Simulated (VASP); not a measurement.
# AlRu in VASP: single point with PBEsol

Aim: the single point of AlRu with PBEsol.

Program: VASP 6.6.1. These are calculated values, not measurements. Logs are shortened: lines on timing, memory, paths and dates and some standing lists are left out, and cuts for length are marked.

## 1. The structure

The cell holds a slab with vacuum, 8 atoms: a = 2.976 Å, b = 4.209 Å, c = 28.333 Å, α = 90.00°, β = 90.00°, γ = 90.00°.

The cell was built by a generator and needn't be a form met in nature.

## 2. Single point, PBEsol

Contents of INCAR:

```
PREC = Accurate
ENCUT = 520
EDIFF = 1E-6
ISMEAR = 1
SIGMA = 0.1
LREAL = False
LASPH = True
NELM = 100
ALGO = Fast
ISIF = 2
LWAVE = False
LCHARG = False
LDIPOL = True
IDIPOL = 3
DIPOL = 0.5 0.5 0.323
GGA = PS
NBANDS = 44
```

Contents of KPOINTS:

```
Automatic mesh
0
Gamma
  12 8 1
```

Contents of POSCAR:

```
AlRu
1.0
    2.9761986886      0.0000000000      0.0000000000
    0.0000000000      4.2089805696      0.0000000000
    0.0000000000      0.0000000000     28.3333945423
Ru Al
4 4
Direct
    0.0000000000      0.0000000000      0.2117642484
    0.0000000000      0.5000000000      0.2868598576
    0.0000000000      0.0000000000      0.3583286657
    0.0000000000      0.5000000000      0.4429256785
    0.5000000000      0.5000000000      0.2117642484
    0.5000000000      0.0000000000      0.2844281860
    0.5000000000      0.5000000000      0.3616077056
    0.5000000000      0.0000000000      0.4273007172
```

Potentials or basis: VASP PAW PBE potentials, release 64 (Ru_pv, Al).

On the command line:

```
> cat potpaw_PBE.64/Ru_pv/POTCAR potpaw_PBE.64/Al/POTCAR > POTCAR
> mpirun -np 1 vasp_std > vasp.out
```

OUTCAR:

```text
PREC = Accurate
   ENCUT = 520
   EDIFF = 1E-6
   ISMEAR = 1
   LREAL = False
   LASPH = True
   NELM = 100
   ISIF = 2
   GGA = PS

 ion  position               nearest neighbor table
   1  0.000  0.000  0.212-   6 2.54   6 2.54   5 2.58   5 2.58   5 2.58   5 2.58   2 2.99   2 2.99

   2  0.000  0.500  0.287-   6 2.58   6 2.58   6 2.58   6 2.58   7 2.59   7 2.59   5 2.60   5 2.60
                             3 2.92   3 2.92   1 2.99   1 2.99
   3  0.000  0.000  0.358-   8 2.46   8 2.46   6 2.57   6 2.57   7 2.58   7 2.58   7 2.58   7 2.58
                             2 2.92   2 2.92   4 3.19   4 3.19
   4  0.000  0.500  0.443-   8 2.62   8 2.62   8 2.62   8 2.62   7 2.74   7 2.74   3 3.19   3 3.19

   5  0.500  0.500  0.212-   1 2.58   1 2.58   1 2.58   1 2.58   2 2.60   2 2.60   6 2.94   6 2.94

   6  0.500  0.000  0.284-   1 2.54   1 2.54   3 2.57   3 2.57   2 2.58   2 2.58   2 2.58   2 2.58
                             5 2.94   5 2.94   7 3.03   7 3.03
   7  0.500  0.500  0.362-   3 2.58   3 2.58   3 2.58   3 2.58   2 2.59   2 2.59   4 2.74   4 2.74
                             8 2.81   8 2.81   6 3.03   6 3.03
   8  0.500  0.000  0.427-   3 2.46   3 2.46   4 2.62   4 2.62   4 2.62   4 2.62   7 2.81   7 2.81

  LATTYP: Found a simple orthorhombic cell.
 ALAT       =     2.9761986886
 B/A-ratio  =     1.4142135690
 C/A-ratio  =     9.5199942970

  Lattice vectors:

 A1 = (   2.9761986886,   0.0000000000,   0.0000000000)
 A2 = (   0.0000000000,   4.2089805696,   0.0000000000)
 A3 = (   0.0000000000,   0.0000000000,  28.3333945423)

Analysis of symmetry for initial positions (statically):
=====================================================================
 Subroutine PRICEL returns:
 Original cell was already a primitive cell.

 Routine SETGRP: Setting up the symmetry group for a
 simple orthorhombic supercell.

 Subroutine GETGRP returns: Found  4 space group operations
 (whereof  4 operations were pure point group operations)
 out of a pool of  8 trial point group operations.

The static configuration has the point symmetry C_2v.

Analysis of symmetry for dynamics (positions and initial velocities):
=====================================================================
 Subroutine PRICEL returns:
 Original cell was already a primitive cell.

 Routine SETGRP: Setting up the symmetry group for a
 simple orthorhombic supercell.

 Subroutine GETGRP returns: Found  4 space group operations
 (whereof  4 operations were pure point group operations)
 out of a pool of  8 trial point group operations.

The dynamic configuration has the point symmetry C_2v.

 Subroutine INISYM returns: Found  4 space group operations
 (whereof  4 operations are pure point group operations),
 and found     1 'primitive' translations

----------------------------------------------------------------------------------------

                                     Primitive cell

  volume of cell :     354.9257

  direct lattice vectors                    reciprocal lattice vectors
     2.976198689  0.000000000  0.000000000     0.335999073  0.000000000  0.000000000
     0.000000000  4.208980570  0.000000000     0.000000000  0.237587222  0.000000000
     0.000000000  0.000000000 28.333394542     0.000000000  0.000000000  0.035294041

  length of vectors
     2.976198689  4.208980570 28.333394542     0.335999073  0.237587222  0.035294041

  position of ions in fractional coordinates (direct lattice)
     0.000000000  0.000000000  0.211764248
     0.000000000  0.500000000  0.286859858
     0.000000000  0.000000000  0.358328666
     0.000000000  0.500000000  0.442925679
     0.500000000  0.500000000  0.211764248
     0.500000000  0.000000000  0.284428186
     0.500000000  0.500000000  0.361607706
     0.500000000  0.000000000  0.427300717

  ion indices of the primitive-cell ions
   primitive index   ion index
                 1           1
                 2           2
                 3           3
                 4           4
                 5           5
                 6           6
                 7           7
                 8           8

----------------------------------------------------------------------------------------

 KPOINTS: Automatic mesh

Automatic generation of k-mesh.
 Grid dimensions read from file:
 generate k-points for:   12    8    1

 Generating k-lattice:

  Cartesian coordinates                     Fractional coordinates (reciprocal lattice)
     0.027999923  0.000000000  0.000000000     0.083333333  0.000000000  0.000000000
     0.000000000  0.029698403  0.000000000     0.000000000  0.125000000  0.000000000
     0.000000000  0.000000000  0.035294041     0.000000000  0.000000000  1.000000000

  Length of vectors
     0.027999923  0.029698403  0.035294041

  Shift w.r.t. Gamma in fractional coordinates (k-lattice)
     0.000000000  0.000000000  0.000000000

 Subroutine IBZKPT returns following result:
 ===========================================

 Found     35 irreducible k-points:

 Following reciprocal coordinates:
            Coordinates               Weight
  0.000000  0.000000  0.000000      1.000000
  0.083333  0.000000  0.000000      2.000000
  0.166667  0.000000  0.000000      2.000000
  0.250000  0.000000  0.000000      2.000000
  0.333333  0.000000  0.000000      2.000000
  0.416667  0.000000  0.000000      2.000000
[... 16 lines left out ...]
  0.083333  0.375000  0.000000      4.000000
  0.166667  0.375000  0.000000      4.000000
 [... further k-points ...]
   k-points           NKPTS =     35   k-points in BZ     NKDIM =     35   number of bands    NBANDS=     44
   number of dos      NEDOS =    301   number of ions     NIONS =      8
   total plane-waves  NPLWV = 165888
   dimension x,y,z NGX =    24 NGY =   32 NGZ =  216
   dimension x,y,z NGXF=    48 NGYF=   64 NGZF=  432
   ions per type =               4   4
   NGX,Y,Z   is equivalent  to a cutoff of  13.41, 12.64, 12.67 a.u.
   NGXF,Y,Z  is equivalent  to a cutoff of  26.81, 25.28, 25.35 a.u.
 SYSTEM =  unknown system
   PREC   = accura    normal or accurate (medium, high low for compatibility)
   ISTART =      0    job   : 0-new  1-cont  2-samecut
   ICHARG =      2    charge: 1-file 2-atom 10-const
   ISPIN  =      1    spin polarized calculation?
   LNONCOLLINEAR =      F non collinear calculations
   LSORBIT =      F    spin-orbit coupling
   LASPH  =      T    aspherical Exc in radial PAW
   ENCUT  =  520.0 eV  38.22 Ry    6.18 a.u.   5.53  7.83 52.68*2*pi/ulx,y,z
   NELM   =    100;   NELMIN=  2; NELMDL= -5     # of ELM steps
   EDIFF  = 0.1E-05   stopping-criterion for ELM
   LREAL  =      F    real-space projection
   EDIFFG = 0.1E-04   stopping-criterion for IOM
   NSW    =      0    number of steps for IOM
   IBRION =     -1    ionic relax: 0-MD 1-quasi-New 2-CG
   NFREE  =      0    steps in history (QN), initial steepest desc. (CG)
   ISIF   =      2    stress and relaxation
   ISYM   =      2    0-nonsym 1-usesym 2-fastsym
   POTIM  = 0.5000    time-step for ionic-motion
   TEBEG  =    0.0;   TEEND  =   0.0 temperature during run
   PSTRESS=    0.0 pullay stress
   NELECT =      68.0000    total number of electrons
   NUPDOWN=      -1.0000    fix difference up-down
   EMIN   =  10.00;   EMAX   =-10.00  energy-range for DOS
   EFERMI =   0.00;   METHOD = LEGACY
   ISMEAR =     1;   SIGMA  =   0.10  broadening in eV -4-tet -1-fermi 0-gaus
   EFERMI_NEDOS =   21; number of points for ismear=-14 and -15
   IALGO  =     68    algorithm
   IMIX   =      4    mixing-type and parameters
     AMIX     =   0.40;   BMIX     =  1.00
     AMIX_MAG =   1.60;   BMIX_MAG =  1.00
  volume/ion in A,a.u.               =      44.37       299.39
  Fermi-wavevector in a.u.,A,eV,Ry     =   0.943768  1.783463 12.118686  0.890698
  Thomas-Fermi vector in A             =   2.071508
   LORBIT       =      0    0 simple, 1 ext, 2 COOP (PROOUT), +10 PAW based schemes
   GGA     = PS    functional components
   LHFCALC =     F    Hartree Fock is set to
   AEXX    =    0.0000 exact exchange contribution
   IVDW    =     0    specifies the selected vdW correction
   LEPSILON=     F    determine dielectric tensor
   LRPA    =     F    only Hartree local field effects (RPA)
 non-spin polarized calculation
 RMM-DIIS sequential band-by-band and
 Methfessel and Paxton  Order N= 1 SIGMA  =   0.10
  energy-cutoff  :      520.00
  volume of cell :      354.93
 maximum number of plane-waves:      9637
 NGX is ok and might be reduce to    24
   NGX = 11   NGY = 15   NGZ =105

 dipolmoment           0.000000      0.000000     -0.007713 electrons x Angstroem

 number of electron      67.9999984 magnetization

 dipolmoment           0.000000      0.000000      0.002850 electrons x Angstroem

 Free energy of the ion-electron system (eV)
  ---------------------------------------------------
  ext. energy  EPLUGINS =         0.00000000
  ---------------------------------------------------
  free energy    TOTEN  =       -57.77480358 eV

  energy without entropy =      -57.77366763  energy(sigma->0) =      -57.77442493

 E-fermi :  -0.0686     XC(G=0):  -4.5377

 val. band max:       -0.0824881609   @ k =   0.0000   0.5000   0.0000
 cond. band min:      -0.0667522022   @ k =   0.4167   0.3750   0.0000
 fundamental gap:      0.0157359587
 Fermi energy:        -0.0686465299

 k-point     1 :       0.0000    0.0000    0.0000
  band No.  band energies     occupation
      1     -42.0498      2.00000
      2     -42.0465      2.00000
      3     -41.9214      2.00000
      4     -41.9200      2.00000
      5     -41.9029      2.00000
      6     -41.8693      2.00000
[... 36 lines left out ...]
     43       5.4840      0.00000
     44       5.7783      0.00000
[... 1040 lines left out ...]
      4     -41.9245      2.00000
      5     -41.8991      2.00000
      6     -41.8751      2.00000
[... 36 lines left out ...]
     43       5.6036      0.00000
     44       6.1675      0.00000

 [... further k-points ...]

------------------------ aborting loop because EDIFF is reached ----------------------------------------

 vacuum level on the upper side and lower side of the slab       (xc-potential included)        -0.126        -0.168

  FORCE on cell =-STRESS in cart. coord.  units (eV):
  Direction    XX          YY          ZZ          XY          YZ          ZX
  --------------------------------------------------------------------------------------
  -------------------------------------------------------------------------------------
  Total       -4.9169896     -6.7537196     -1.9340034      0.0000000      0.0000000      0.0000000
  in kB      -22.1958828    -30.4871032     -8.7303240      0.0000000      0.0000000      0.0000000
  external PRESSURE =     -20.4711033 kB  Pullay stress =       0.0000000 kB

 VOLUME and BASIS-vectors are now :
 -----------------------------------------------------------------------------
  energy-cutoff  :      520.00
  volume of cell :      354.93
      direct lattice vectors                 reciprocal lattice vectors
     2.976198689  0.000000000  0.000000000     0.335999073  0.000000000  0.000000000
     0.000000000  4.208980570  0.000000000     0.000000000  0.237587222  0.000000000
     0.000000000  0.000000000 28.333394542     0.000000000  0.000000000  0.035294041

 POSITION                                       TOTAL-FORCE (eV/Angst)
 -----------------------------------------------------------------------------------
      0.00000      0.00000      6.00000         0.000000      0.000000     -0.151496
      0.00000      2.10449      8.12771         0.000000      0.000000      0.050010
      0.00000      0.00000     10.15267         0.000000      0.000000      0.006765
      0.00000      2.10449     12.54959         0.000000      0.000000     -1.831712
      1.48810      2.10449      6.00000         0.000000      0.000000      0.152259
      1.48810      0.00000      8.05882         0.000000      0.000000      0.060889
      1.48810      2.10449     10.24557         0.000000      0.000000      0.325391
      1.48810      0.00000     12.10688         0.000000      0.000000      1.387895
 -----------------------------------------------------------------------------------
    total drift:                                0.000000      0.000000      0.000109

  FREE ENERGIE OF THE ION-ELECTRON SYSTEM (eV)
  ---------------------------------------------------
  free  energy   TOTEN  =       -57.7748035766 eV

  energy  without entropy=      -57.7736676257  energy(sigma->0) =      -57.77442493

 vacuum level on the upper side and lower side of the slab         4.618         4.574
```

It took 11 min on 1 thread of AMD EPYC 9R45 (Zen 5), shared host; peak memory 0.65 GiB.

What came out:

| Quantity | Value |
| --- | --- |
| Free energy | -57.7748 eV |
| Largest force | 1.832 eV/Å |
| Band gap on the k mesh | none (metal or under the smearing width) |

Forces on the atoms (eV/Å):
```
Ru   0.000  0.000 -0.151
Ru   0.000  0.000  0.050
Ru   0.000  0.000  0.007
Ru   0.000  0.000 -1.832
Al   0.000  0.000  0.152
Al   0.000  0.000  0.061
Al   0.000  0.000  0.325
Al   0.000  0.000  1.388
```

Caveat: the PAW data sets were made with another functional, which shifts forces and pressure a little.
